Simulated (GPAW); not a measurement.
A run of GPAW 26.7.0 is set up as follows.

Contents of run.py:

```python
from ase import Atoms
from ase.dft.bandgap import bandgap
from ase.io import write
from ase.units import GPa
from gpaw import GPAW, PW

atoms = Atoms(['Cr', 'Br', 'Br'],
              cell=[[3.9345972267, 0.0, 0.0],
                    [-1.9672986133, 3.4074611519, 0.0],
                    [0.0, 0.0, 6.34732194]],
              scaled_positions=[[0.0, 0.0, 0.0],
                                [0.3333333333, 0.6666666667, 0.252],
                                [0.6666666667, 0.3333333333, 0.748]],
              pbc=True)
atoms.set_initial_magnetic_moments([1.6, 0.0, 0.0])

calc = GPAW(mode=PW(600),
            xc='PBE',
            kpts={'size': (6, 6, 3), 'gamma': True},
            occupations={'name': 'methfessel-paxton', 'order': 0, 'width': 0.05},
            nbands=21,
            convergence={'density': 1e-05, 'energy': 1e-05},
            maxiter=150,
            txt='gpaw.txt')
atoms.calc = calc
energy = atoms.get_potential_energy()
forces = atoms.get_forces()
stress = atoms.get_stress()
calc.write('gs.gpw')
write('result.traj', atoms)
print(f'Energy: {energy:.6f} eV')
print('Forces (eV/A):')
print(forces.round(4))
print('Stress (GPa):', (stress / GPa).round(3))
print('Moments:', calc.get_magnetic_moments().round(3))
print('Fermi level:', round(calc.get_fermi_level(), 4), 'eV')
print(f'Gap: {bandgap(calc)[0]:.4f} eV, direct: {bandgap(calc, direct=True)[0]:.4f} eV')
```

Potentials or basis: GPAW PAW data sets (gpaw-data 1.2.1), pw.

Launch:

```sh
$ OMP_NUM_THREADS=1 python run.py
```

(1) Predict the net moment.

(2) What does it give for the largest force?

(3) Predict the site moments.

(4) Estimate the band gap on the k mesh.

Results:

(1) 4.00 μB per cell.

(2) 0.825 eV/Å.

(3) Cr +3.52; Br -0.04 μB.

(4) none (metal or under the smearing width).

Caveat: this functional lacks dispersion, which binds the layers, so the pressure and a relaxed spacing across them are unreliable; semilocal functionals often make such compounds metallic where correlation or magnetic order opens a gap, which also shifts bond lengths.

The PBE single point behind this (3 atoms in its input) took 41 s of wall time on one thread of Arm Neoverse V2. The host was shared, so the time is rough.
